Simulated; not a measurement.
Energy ranking of TiB2N3 structures

Level of theory: DFT PBE, scalar-relativistic, plane waves, PAW. All cells share a 420 eV cutoff and Γ-centred k meshes spaced at most about 0.3 Å⁻¹ (about 0.25 or finer for metals, 2π included). Spin is collinear in cells that carry moments; the others ran without spin or lost their moments.

Energies over the elements count from the elements' standard structures at the same level (N₂ as a molecule), with no fitted energy shifts.

Temperature and zero-point effects are left out. Larger cells and other orderings weren't all tried, so the list isn't exhaustive. For metals, differences of a few meV/atom aren't resolved. Weakly bound directions are ill-defined at this level, which has no dispersion term (P4/mmm at 11.7 Å³/atom), and this can change margins and order among such cells. Another magnetic order may lie lower.

Invented guesses were relaxed alike, and ends that match in structure, energy and magnetic state were merged. ΔE counts from the first row. Coordination counts N atoms around B and Ti (those within 1.25 times the shortest such distance or 1.15 times the sum of covalent radii, 1.27 where that leaves under three; a plus sign parts nearer from farther groups; the shortest distance is added where it exceeds 1.18 times the sum of covalent radii; a slash parts the counts of unlike sites). The ends were matched against large subsets of the Crystallography Open Database and the Materials Project, so a missing match doesn't prove that a structure is unreported.

| # | reached from | type and space group | atoms | Å³/atom | coordination | ΔE (meV/atom) | gap on mesh (eV) | moments | in databases |
| --- | --- | --- | --- | --- | --- | --- | --- | --- | --- |
| 1 | Ce2AlFe3 type (R-3m) | R-3m (No. 166) | 6 | 11.5 | Ti 6, B 3 | 0 | 0.00 | none | no match |
| 2 | random cell | P4/mmm (No. 123) | 6 | 11.7 | Ti 4, B 4 | 564 | 0.00 | parallel, 0.6 μB | no match |
| 3 | MgSc3Ru2 type (P4/mmm) | P4/mmm (No. 123) | 6 | 8.7 | Ti 8, B 4+4 from 2.1 Å | 1313 | 0.00 | none | no match |
| 4 | CeGa3Pd2 type (P6/mmm) | P6/mmm (No. 191) | 6 | 7.4 | Ti 12, B 6 | 1316 | 0.00 | none | no match |
| 5 | random cell | P4mm (No. 99) | 6 | 8.4 | Ti 4, B 1/4 | 1377 | 0.00 | none | no match |

The lowest: Space group R-3m (No. 166), trigonal, a = 4.887 Å, c = 10.017 Å. Around Ti lie 2 B at 2.04 Å and 6 N at 2.19 Å; around B lie 3 N at 1.46 Å and 1 Ti at 2.04 Å; N has 2 B at 1.46 Å and 2 Ti at 2.19 Å. Its energy over the elements is −0.23 eV/atom. It lies below the elements, which doesn't yet make it stable against other compounds or structures. An observed structure of this formula, if there is one, may be missing.

```
Ti B N
1.0
     2.44350    1.41075    3.33893
    -2.44350    1.41075    3.33893
     0.00000   -2.82151    3.33893
Ti B N
1 2 3
Direct
  0.00000 0.00000 0.00000
  0.79668 0.79668 0.79668
  0.20333 0.20333 0.20333
  0.50000 0.00000 0.00000
  0.00000 0.50000 0.00000
  0.00000 0.00000 0.50000
```

The second: Space group P4/mmm (No. 123), tetragonal, a = 3.111 Å, c = 7.249 Å. Around Ti lie 4 N at 2.20 Å; B on its first site is surrounded by 4 N at 1.56 Å; B on its second site has 4 N at 1.56 Å; N on a site of symmetry 4/mmm has 4 Ti at 2.20 Å; 1 more site not described. The shortest distance is 1.46 Å (B–N) in the first and 1.56 Å (B–N) in the second. Cells relaxed within their symmetry can be saddle points.

```
Ti B N
1.0
     3.11098    0.00000    0.00000
     0.00000    3.11098    0.00000
     0.00000    0.00000    7.24906
Ti B N
1 2 3
Direct
  0.50000 0.50000 0.50000
  0.50000 0.50000 0.00000
  0.00000 0.00000 0.00000
  0.00000 0.00000 0.50000
  0.50000 0.00000 0.00000
  0.00000 0.50000 0.00000
```

Some candidate types were left out of the draw beforehand, so a known form may be missing.
